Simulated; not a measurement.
## SrIrO₃, a known structure type with other elements, at an estimated volume

```yaml
crystal:
  lattice:
    - [3.84705, 0.00000, 0.00000]
    - [0.00000, 3.84705, 0.00000]
    - [0.00000, 0.00000, 3.84705]
  atoms:
    - { symbol: Sr, position: [0.00000, 0.00000, 0.00000] }
    - { symbol: Ir, position: [0.50000, 0.50000, 0.50000] }
    - { symbol: O, position: [0.00000, 0.50000, 0.50000] }
    - { symbol: O, position: [0.50000, 0.00000, 0.50000] }
    - { symbol: O, position: [0.50000, 0.50000, 0.00000] }
```

Method: PBE, spin-orbit coupling; PAW, plane waves to 420 eV, 9×9×9 Γ-centred mesh, fermi-dirac occupations (width 0.1 eV), atoms fixed.

The state carries no moments; the state need not be the lowest.

**Question.** Which element gives electrons and which takes them?

**Answer.** Bader charges in e: Sr +1.58, Ir +1.84, O -1.14. In the mean Ir gives up most and O takes most.

**Question.** Metal or insulator?

**Answer.** It is a metal, with about 2.6 states/eV a cell as the mean within 0.25 eV of the Fermi level, mostly Ir d (56 %) and O p (38 %).

**Question.** What is the formation energy?

**Answer.** -1.42 eV an atom against the elements' usual phases (free molecules for gases, crystals otherwise, with no correction for O₂ or N₂), so it is bound against them; other compounds may still compete. Relaxing would lower it.

**Question.** What does the stress say?

**Answer.** The pressure is 26.0 GPa (compression positive), so with the atoms held at these fractions the cell would first expand.

Origin: a known structure type with other elements, at an estimated volume, so it need not be a known compound. Caveats: correlation that this level lacks may open a gap in such a compound; atoms or cell far from equilibrium; the SCF threshold is loose for a stress.

Time and hardware: the run behind this (5 atoms in its input) took 2.2 min of wall time on 2 threads (processor not recorded). The program was a development build.
